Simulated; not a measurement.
The elements of this relaxed trial crystal are hidden behind letters.

```
lattice vectors (Å)
   5.5716    0.0000    0.0000
   0.0000    5.5716    0.0000
   0.0000    0.0000    5.5716
fractional positions
X 0.5000 0.0000 0.5000
X 0.0000 0.5000 0.5000
X 0.5000 0.5000 0.0000
Z 0.7533 0.2467 0.7533
Z 0.7533 0.7533 0.2467
Z 0.2467 0.7533 0.7533
Z 0.2467 0.2467 0.2467
```

The calculation used an electronic-structure code, DFT PBE, scalar-relativistic, plane waves, PAW. Plane waves to 420 eV, a 6×6×6 mesh through Γ for the 7-atom cell and 0.10 eV Gaussian smearing; no spin polarisation.

- Space group: P-43m (No. 215)
- Conventional cell: a = 5.572 Å
- Volume per atom: 24.71 Å³
- Density: 5.16 g/cm³
- Energy over the elements: −0.14 eV/atom
- Gap on the 6×6×6 mesh of the 7-atom cell: 0 eV (a metal)

Energies are uncorrected and count from the elements' standard states at the same level.

Question: X is an s-block element of period 2 and Z is a p-block element of period 5. Which elements are they?

Answer: X = Be, Z = Te, so the formula is Be3Te4. Density times volume gives a mean mass of 5.16 × 24.71/1.6605 = 76.8 u per atom, and this set has 76.8 u. Among the elements that the hints allow, noble gases aside, only these give it. Be is surrounded by 4 Te at 2.42 Å; around Te lie 3 Be at 2.42 Å.

These runs have no spin–orbit coupling, which can matter for Te. Symmetry constrained the relaxation, so the result can be a saddle point. Another cell of the same search, in Pmm2, lies 66 meV/atom lower, so this cell isn't the stable form at this level.

Cost: 3 of the runs behind this (PBE cell relaxation; inputs of 7 to 14 atoms) needed 9.7 s to 2.2 min of wall time each, on 1 to 4 threads of AMD EPYC 7R43 (Zen 3). Launch command of the longest: `dft run input.yaml --threads 4 --pin off --max-ram 10240MiB --backend cpu --events-out ev --progress --plain --runs-dir out`. The hosts were shared, and the program was a development build.
